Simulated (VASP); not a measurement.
A run of VASP 6.6.1 is set up as follows.

Contents of INCAR:

```
SYSTEM = BaZrO3
PREC = Accurate ; ENCUT = 520
EDIFF = 1E-6 ; ISMEAR = 0
SIGMA = 0.03 ; LREAL = .FALSE.
LASPH = .TRUE. ; NELM = 120
ALGO = Normal ; ISIF = 2
LWAVE = .FALSE. ; LCHARG = .FALSE.
LDIPOL = .TRUE. ; IDIPOL = 3
DIPOL = 0.5 0.5 0.510 ; METAGGA = R2SCAN
LMIXTAU = .TRUE. ; IBRION = 2
NSW = 90 ; EDIFFG = -0.01
KPAR = 4
```

KPOINTS

```
regular mesh
0
G
  6 6 1
  0 0 0
```

Contents of POSCAR:

```
BaZrO3
1.0
    4.2124400000      0.0000000000      0.0000000000
    0.0000000000      4.2124400000      0.0000000000
    0.0000000000      0.0000000000     20.3186600000
Ba O Zr
2 6 2
Direct
    0.0000000000      0.0000000000      0.3445109100
    0.0000000000      0.0000000000      0.5518297000
    0.5000000000      0.5000000000      0.3445109100
    0.0000000000      0.5000000000      0.4481703000
    0.5000000000      0.0000000000      0.4481703000
    0.5000000000      0.5000000000      0.5518297000
    0.0000000000      0.5000000000      0.6554890900
    0.5000000000      0.0000000000      0.6554890900
    0.5000000000      0.5000000000      0.4481703000
    0.5000000000      0.5000000000      0.6554890900
```

Potentials or basis: VASP PAW PBE potentials, release 64 (Ba_sv, O, Zr_sv).

The run is started by

```sh
$ cat potpaw_PBE.64/Ba_sv/POTCAR potpaw_PBE.64/O/POTCAR potpaw_PBE.64/Zr_sv/POTCAR > POTCAR
$ mpirun -np 4 vasp_std > vasp.out
```

Question: What does it give for the band gap on the k mesh?

Answer: 2.77 eV, indirect (least direct gap 3.32 eV).

Question: Estimate the energy gained by relaxing.

Answer: 28.2 meV/atom.

Forces on the atoms (eV/Å):
```
Ba   0.000  0.000 -0.001
Ba   0.000  0.000  0.004
O    0.000  0.000  0.005
O    0.000  0.000 -0.001
O    0.000  0.000 -0.001
O    0.000  0.000 -0.001
O    0.000  0.000 -0.004
O    0.000  0.000 -0.004
Zr   0.000  0.000  0.009
Zr   0.000  0.000 -0.005
```

Caveat: the PAW data sets were made with another functional, which shifts forces and pressure a little; spin-orbit coupling is left out, which moves the levels of the heavy elements. r2SCAN opens gaps a little over a GGA but as a rule still falls short of measured ones.

Timing: the r2SCAN relaxation behind this (10 atoms in its input) took 41 min of wall time on 4 MPI ranks of AMD EPYC 9R45 (Zen 5). The host was shared with other jobs, which can slow a run.
